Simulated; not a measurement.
# YSi2 (MoSi2 type): other levels of theory at one geometry

The task here is to estimate one member of a computed series from the others.

Program: an electronic-structure code. Level of theory: DFT at several levels, plane waves, PAW. These are calculated values, not measurements.

1 further run of the same task is left out (it didn't finish).

**The starting structure**

Symmetry: I4/mmm, No. 139, tetragonal system. The conventional cell has a = 3.393 Å, b = 3.393 Å, c = 9.956 Å, α = 90.00°, β = 90.00°, γ = 90.00°. Y (site symmetry 4/mmm) is surrounded by 10 Si at 2.95 to 3.14 Å. Si (site symmetry 4mm) has 4 Si at 2.57 Å and 5 Y at 2.95 to 3.14 Å as nearest neighbours.

Structure file:

```cif
data_structure
_symmetry_space_group_name_H-M 'I4/mmm'
_symmetry_Int_Tables_number 139
_cell_length_a 3.3929
_cell_length_b 3.3929
_cell_length_c 9.9560
_cell_angle_alpha 90.000
_cell_angle_beta 90.000
_cell_angle_gamma 90.000
_cell_volume 114.61
loop_
_atom_site_label
_atom_site_type_symbol
_atom_site_symmetry_multiplicity
_atom_site_Wyckoff_symbol
_atom_site_fract_x
_atom_site_fract_y
_atom_site_fract_z
_atom_site_occupancy
Y1 Y 2 a 0.00000 0.00000 0.00000 1
Si1 Si 4 e 0.00000 0.00000 0.29628 1
```

An earlier run at PBE left this cell at 19.101 Å³/atom and 0.00 GPa (14×14×14 mesh), metallic.

Levels to run: PBE+SOC; r²SCAN; PBEsol; LDA. Hardware: 2 threads of Arm Neoverse V2, shared host.

The first run:

input.yaml

```yaml
crystal:
  lattice:
    - [-1.6964299788, 1.6964299788, 4.9779996051]
    - [1.6964299788, -1.6964299788, 4.9779996051]
    - [1.6964299788, 1.6964299788, -4.9779996051]
  atoms:
    - { symbol: "Y", position: [0.0, 0.0, 0.0] }
    - { symbol: Si, position: [0.2962824567, 0.2962824567, 0.0] }
    - { symbol: Si, position: [0.7037175433, 0.7037175433, 0.0] }
basis:
  ecutwfc: 420
  ecutrho_ratio: 4
kpoints:
  mp_grid: { grid: [14, 14, 14] }
hamiltonian:
  xc: pbe
scf:
  occupations: { method: gaussian, width: 0.05 }
output:
  forces: true
  stress: true
  eigenvalues: true
  populations: true
  dos: { projected: true, de: 0.02 }
  write_density: true
  write_potential: true
  elf: true
  volumetric_format: npy
magnetization:
  noncollinear: true
  spin_orbit: true
```

Launch:

```console
$ dft run input.yaml --threads 2 --pin off --max-ram 2662MiB --backend cpu --events-out ev --progress --plain --runs-dir out
```

Among the steps run: PBE+SOC; r²SCAN; PBEsol; LDA.

One table of the session follows, with a row left open; its other results are not shown here.

```
  level  pressure (GPa)
    PBE             0.0
    LDA               ?
 PBEsol            -2.8
PBE+SOC             0.0
 r²SCAN            -0.2
```

**Question.** Estimate the row for LDA.

**Answer.** pressure (GPa): -4.7. In the column «pressure (GPa)» it is the lowest.

The pressure runs from -4.7 GPa (LDA) to 0.0 GPa (PBE); a negative pressure means that level wants a smaller cell, a positive one a larger cell. Total energies of different levels have different zeros and can't be compared.

Wall times with 3 atoms in the input: PBEsol single point, 5.7 s; LDA single point, 5.7 s; r2SCAN single point, 18 s; PBE single point, 36 s; PBE single point with spin-orbit coupling, 52 s. They ran on 2 threads of Arm Neoverse V2. Each time covers all that its run computed. The machines were shared, and the program was a development build.
